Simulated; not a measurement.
Exact exchange in Ca$_{3}$GeO: computed gaps and pressures at one geometry

```
CELL_PARAMETERS angstrom
4.72800 0.00000 0.00000
0.00000 4.72800 0.00000
0.00000 0.00000 4.72800
ATOMIC_POSITIONS crystal
Ca 0.00000 0.50000 0.50000
Ca 0.50000 0.00000 0.50000
Ca 0.50000 0.50000 0.00000
Ge 0.00000 0.00000 0.00000
O 0.50000 0.50000 0.50000
```

All runs: unnamed code, plane waves and PAW, scalar-relativistic (no spin–orbit coupling), 4×4×4 k-mesh, Gaussian smearing of 0.05 eV, no spin polarisation. Semilocal reference PBE: gap zero (metallic on this mesh), pressure 0.2 GPa. The hybrids carry no U.

Question: How do gap and pressure depend on the exact exchange?

Answer: 
```json
{"functional": "PBE0-type hybrid with an exact-exchange fraction of 0.1", "gap": "0.41 eV", "pressure (GPa)": "0.0", "cutoff (eV)": "420", "core-seconds": "63"}
{"functional": "HSE06", "gap": "0.53 eV", "pressure (GPa)": "-0.4", "cutoff (eV)": "420", "core-seconds": "67"}
{"functional": "HSE06-type hybrid with a screening parameter of 0.1 Å⁻¹", "gap": "0.77 eV", "pressure (GPa)": "-0.5", "cutoff (eV)": "420", "core-seconds": "70"}
{"functional": "HSE06-type hybrid with an exact-exchange fraction of 0.5", "gap": "1.16 eV", "pressure (GPa)": "-1.2", "cutoff (eV)": "420", "core-seconds": "79"}
```

On shared hosts the hybrid runs at the reference's cutoff took roughly 23 to 29 times the core time of the semilocal one on the same mesh, with some more bands.

Caveats: core times come from shared hosts and scatter; gaps are read on a coarse mesh; stress loosely converged; the cell was built on a prototype listed for this compound, which may not be its ambient form.

Hardware for the timed runs behind this: 4 threads of Arm Neoverse V1. The machines were shared, and the program was a development build.
